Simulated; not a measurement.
## ThS₂ — coordination and 33S quadrupole coupling

Cell: an entry of the Crystallography Open Database (COD; perhaps a calculated or model structure) whose atoms were relaxed with PBE, the cell held.

```cif
data_ThS2
_symmetry_space_group_name_H-M 'Pnma'
_symmetry_Int_Tables_number 62
_cell_length_a 7.2670
_cell_length_b 4.2730
_cell_length_c 8.6150
_cell_angle_alpha 90.000
_cell_angle_beta 90.000
_cell_angle_gamma 90.000
loop_
_atom_site_label
_atom_site_type_symbol
_atom_site_symmetry_multiplicity
_atom_site_Wyckoff_symbol
_atom_site_fract_x
_atom_site_fract_y
_atom_site_fract_z
Th Th 4 c 0.2497 0.2500 0.1188
S5 S 4 c 0.8606 0.2500 0.0698
S9 S 4 c 0.9710 0.2500 0.6656
```

One atom of each set is listed.

Method: Kohn–Sham DFT, r2SCAN, plane waves and PAW, scalar-relativistic, 500 eV cutoff, Γ-centred 4×7×4 k-points, Fermi–Dirac smearing 0.02 eV.

Q(33S) = -69.40 mb.

Question: Rank these S sites by |C_Q|, smallest first.
A. S9: 5 Th at 2.93–3.25 Å
B. S5: 4 Th at 2.80–2.86 Å

Answer: B (3.73 MHz, η = 0.22), A (4.44 MHz, η = 0.07).

Like point charges on the first shell alone (each adding as 1/d³) would put S5 above S9: the covalent part of each bond and the atoms beyond the first shell count as well.

Without spin–orbit coupling the gradients at and beside Th can be off by some per cent, at some sites by more.

The run behind this (12 atoms in its input) took 93 s of wall time on one thread of Intel Xeon Platinum 8259CL (Skylake/Cascade Lake). Command: `dft run input.yaml --threads 1 --pin off --max-ram 3072MiB --backend cpu --events-out ev --progress --plain --runs-dir out`. The host was shared, so the time is rough. The program was a development build.
